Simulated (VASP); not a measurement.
# GaN: GW0, energies updated in G, by functional

GaN, F-43m (no. 216), 2 atoms in the cell.

| Functional | Quasiparticle gap on the mesh (eV) | Gap of the starting point on the mesh (eV) | Quasiparticle gap at the zone centre (eV) | Starting gap at the zone centre (eV) | Correction of the gap between the band edges on the mesh (eV) |
|---|---|---|---|---|---|
| LDA | 3.04 | 1.73 | 3.04 | 1.73 | 1.31 |
| PBE | 2.99 | 1.71 | 2.99 | 1.71 | 1.28 |
| PBEsol | 3.02 | 1.67 | 3.02 | 1.67 | 1.36 |
| r2SCAN | 3.19 | 2.10 | 3.19 | 2.10 | 1.09 |
| HSE06 | 3.53 | 3.03 | 3.53 | 3.03 | 0.49 |
| PBE0 | 3.74 | 3.79 | 3.74 | 3.79 | -0.05 |
| HSE03 | 3.45 | 2.78 | 3.45 | 2.78 | 0.67 |
| SCAN | 3.14 | 2.02 | 3.14 | 2.02 | 1.12 |

Limits: the gaps are those between levels on the mesh, so a band edge that lies off it isn't seen.

## Input of the first row

INCAR.step1:
```
SYSTEM = GaN
  PREC = Accurate
  ENCUT = 500
  ISMEAR = 0
  SIGMA = 0.05
  LASPH = .TRUE.
  LREAL = .FALSE.
  GGA = CA
  ALGO = Normal
  EDIFF = 1E-8
  NELM = 150
  LWAVE = .TRUE.
  LCHARG = .FALSE.
  KPAR = 4
```

INCAR.step2, as INCAR.step1 but for:
```
- ALGO = Normal
- NELM = 150
+ ALGO = Exact
+ NELM = 1
+ ISTART = 1
+ NBANDS = 152
+ LOPTICS = .TRUE.
```

INCAR.step3:
```
SYSTEM = GaN
  PREC = Accurate
  ENCUT = 500
  ISMEAR = 0
  SIGMA = 0.05
  LASPH = .TRUE.
  LREAL = .FALSE.
  GGA = CA
  ALGO = EVGW0
  NBANDS = 152
  NBANDSGW = 17
  ENCUTGW = 200
  NOMEGA = 96
  PRECFOCK = Fast
  ISTART = 1
  LWAVE = .FALSE.
  LCHARG = .FALSE.
  NELMGW = 4
  OMEGAMAX = 20
  KPAR = 4
```

KPOINTS:
```
k-points
0
Gamma
  4 4 4
```

POSCAR:
```
GaN
1.0
    0.0000000000      2.2535006075      2.2535006075
    2.2535006075      0.0000000000      2.2535006075
    2.2535006075      2.2535006075      0.0000000000
Ga N
1 1
Direct
    0.0000000000      0.0000000000      0.0000000000
    0.2500000000      0.2500000000      0.2500000000
```

Commands (each step's output is kept before the next begins):
```
cat potpaw_LDA.64/Ga_d_GW/POTCAR potpaw_LDA.64/N_GW/POTCAR > POTCAR
cp INCAR.step1 INCAR
mpirun -np 4 vasp_std > vasp.out
cp INCAR.step2 INCAR
mpirun -np 4 vasp_std > vasp.out
cp INCAR.step3 INCAR
mpirun -np 4 vasp_std > vasp.out
```

Changes of the last row against the first:
```
(all steps)
- GGA = CA
+ METAGGA = SCAN
+ LMIXTAU = True
- cat potpaw_LDA.64/Ga_d_GW/POTCAR potpaw_LDA.64/N_GW/POTCAR > POTCAR
+ cat potpaw_PBE.64/Ga_d_GW/POTCAR potpaw_PBE.64/N_GW/POTCAR > POTCAR
```

VASP 6.6.1 took 93 s on 4 cores (Intel Xeon Platinum 8488C (Sapphire Rapids)), a shared host.
